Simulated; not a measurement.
An input:

```yaml
crystal:
  lattice:
    - [2.9540257756, 0.0, 0.0]
    - [-1.4770128878, 2.5582613651, 0.0]
    - [0.0, 0.0, 10.0745905663]
  atoms:
    - { symbol: Ta, position: [1.0, 1.0, 1.0] }
    - { symbol: Ta, position: [1.0, 1.0, 0.5] }
    - { symbol: Ta, position: [0.3333333333, 0.6666666667, 0.25] }
    - { symbol: Ta, position: [0.6666666667, 0.3333333333, 0.75] }
hamiltonian:
  xc: revpbe
  pseudopotentials:
    kind: paw
    paw:
      Ta: "pseudopotentials/Ta.paw"
basis:
  ecutwfc: 420
  fft_grid_basis: typed
kpoints:
  mp_grid: { grid: [16, 16, 4], shift: [0, 0, 0] }
magnetization:
  spin_polarized: false
scf:
  occupations: { method: fermi_dirac, width: 0.1 }
```

and its output:

```
Engine: dft, aarch64-unknown-linux-gnu
Pseudopotentials: kind: paw
Pseudopotential: Ta, paw, valence charge 13, recommended cutoff 420 eV (normal) 
Functional definition: revPBE
  parameter kappa = 1.245
  parameter beta = 0.06672455060314922
  exchange = pbe_x(kappa = kappa, mu = beta*pi^2/3)
  correlation = pbe_c(beta = beta)
Crystal: 4 atoms, lattice volume = 76.135 Å³
Basis set: ecut = 420 eV, 1461 PW (Γ)
Bands: 32, of which v1, the nominal top of the filled ones, is band 26 counted from 1 (25 counted from 0)
Symmetry: 24 space group operations
Space group: P63/mmc (ITA 194), of the structure as read, at distance tolerance 4.2e-5 Å
k-points: 90 of 1024
Non-local potential: Ta, projectors of the file, l = 0: 3, l = 1: 2, l = 2: 2, l = 3: 1
PAW form: soft (Blöchl's): semilocal exchange-correlation on the pseudo side does not see the compensation charge
PAW frozen core: Ta, regenerated for the run's functional, and the local potential with it (the file was generated under x = pbe(κ = 0.804, μ = 0.2195149727645171), c = pbe(β = 0.06672455060314922))
PAW one-centre angular grid: Ta, 590 points (default); XC on 64 Gauss nodes
Initial density: superposition of atomic densities (neutral atoms: chi_scale 0, normalization atom), corrected by the library's trained network
Initial wavefunctions: pseudopotential atomic-orbital guess
Functional: x = revpbe(κ = 1.245, μ = 0.2195149727645171), c = pbe(β = 0.06672455060314922)
SCF iter   1: F=—  HF=-39763.843338 eV  |F-HF|=—  |Δ(HF+E_count)|=         —  Δρ=5.55e-3  dr2=5.82e-2  ethr=1.77e-3  ⟨swp⟩=4.2  Hψ=11319  notcnv=0
SCF iter   2: F=—  HF=-39763.839701 eV  |F-HF|=—  |Δ(HF+E_count)|=   3.64e-3  Δρ=3.02e-3  dr2=1.31e-2  ethr=1.12e-4  ⟨swp⟩=1.0  Hψ=3601  notcnv=0
SCF iter   3: F=—  HF=-39763.839071 eV  |F-HF|=—  |Δ(HF+E_count)|=   6.30e-4  Δρ=4.88e-4  dr2=1.26e-4  ethr=2.53e-5  ⟨swp⟩=1.4  Hψ=2936  notcnv=0
SCF iter   4: F=—  HF=-39763.839064 eV  |F-HF|=—  |Δ(HF+E_count)|=   6.71e-6  Δρ=6.75e-5  dr2=3.10e-6  ethr=2.43e-7  ⟨swp⟩=2.0  Hψ=3732  notcnv=0
SCF iter   5: F=—  HF=-39763.839064 eV  |F-HF|=—  |Δ(HF+E_count)|=   5.38e-7  Δρ=1.49e-5  dr2=1.12e-7  ethr=5.97e-9  ⟨swp⟩=2.3  Hψ=3914  notcnv=0
SCF iter   6: F=-39763.839064 eV  HF=-39763.839064 eV  |F-HF|=1.64e-9  |Δ(HF+E_count)|=   1.29e-8  Δρ=2.86e-6  dr2=5.95e-9  ethr=1.92e-10  ⟨swp⟩=2.0  Hψ=5568  notcnv=0
SCF 1 converged in 6 iterations: F = -39763.839064 eV  dr2 = 5.95e-9
SCF converged after 6 iterations
Free energy (F): -39763.839064 eV
Harris-Foulkes:  -39763.839064 eV  (|F-HF|=1.64e-9)
Internal energy: -39763.685569 eV  (E = F + TS)
E sigma→0 (E₀):  -39763.762316 eV
Entropy (-TS):   -0.153494 eV (-38.374 meV/atom)
Fermi energy:    17.974720 eV
--- Per-component energies (eV) ---
  E_band       = -470.928092
  E_kinetic    = 1458.412664
  E_local      = -2316.996431  (includes V_loc(G=0)·N_el)
  E_nonlocal   = 54.145123
  E_hartree    = 797.031176
  E_xc         = -872.674144
  E_vxc        = -812.992133  (∫ρ·V_xc dr)
  E_paw        = -33620.014879  (= ΣΔE_a)
  E_vpaw       = -447.557971  (= ΣTr[D̂ρ^β])
  E_aug_tail   = 0.000658  (compensation charges beyond the density's cutoff)
  E_ewald      = -5263.512652
  E_core_change = -0.077085  (= ΣΔE_core)
  E_smearing   = -0.153494  (= −TS)
  E_closure    = 0.000000  (closes the sum)
  Σ components = -39763.839064   (vs F -39763.839064, Δ=0.00e0)
```

Time and hardware: the run behind this (4 atoms in its input) needed 4 s on 2 threads (processor not recorded). The program was a development build.
